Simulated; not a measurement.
AlH3: from a trial structure to a relaxed crystal

These are results of DFT PBE, scalar-relativistic, plane waves, PAW, not measurements. Cutoff 420 eV, Γ-centred k mesh, Gaussian smearing, no spin polarisation in the final step.

AlH3 was placed on the Cu3Au (L1_2) structure type (Pm-3m, No. 221), with Al in place of Au, H in place of Cu, at a guessed volume.

```
Al H
1.0
     3.55081    0.00000    0.00000
     0.00000    3.55081    0.00000
     0.00000    0.00000    3.55081
Al H
1 3
Direct
  0.00000 0.00000 0.00000
  0.00000 0.50000 0.50000
  0.50000 0.00000 0.50000
  0.50000 0.50000 0.00000
```

Cell and atoms relax at zero pressure; the relaxation can't lower the symmetry of the start. After a coarse first stage the cell is made exact in the group found at 0.06 Å.

The zero of energy is the elements' standard structures at the same level (H₂ as a molecule); no fitted shifts are applied.

Problem. Describe the relaxed structure.

Solution. It keeps Pm-3m (No. 221). The result has the Cu3Au (L1_2) structure. Conventional cell: a = 2.874 Å. Al is coordinated by 12 H at 2.03 Å; H has 4 Al at 2.03 Å and 8 H at 2.03 Å.

```xyz
4
Lattice="2.8738 0.0000 0.0000 0.0000 2.8738 0.0000 0.0000 0.0000 2.8738" Properties=species:S:1:pos:R:3 pbc="T T T"
Al    0.0000    0.0000    0.0000
H     0.0000    1.4369    1.4369
H     1.4369    0.0000    1.4369
H     1.4369    1.4369    0.0000
```

Problem. What are its volume, energy, density and gap?

Solution. The volume per atom is 5.93 Å³. The density is 2.10 g/cm³ and the energy over the elements is 0.49 eV/atom. The gap on the 16×16×16 mesh is 0 eV (a metal).

The final run used a 16×16×16 mesh on its 4-atom cell and 0.10 eV smearing. For metals, differences of a few meV/atom aren't resolved. Symmetry constrained the relaxation, so the result can be a saddle point. The steps took roughly 7 core-seconds in all.

Cost: 3 runs of about 0.11 core-minutes in all, on Intel Xeon 6975P-C (Granite Rapids) (shared hosts).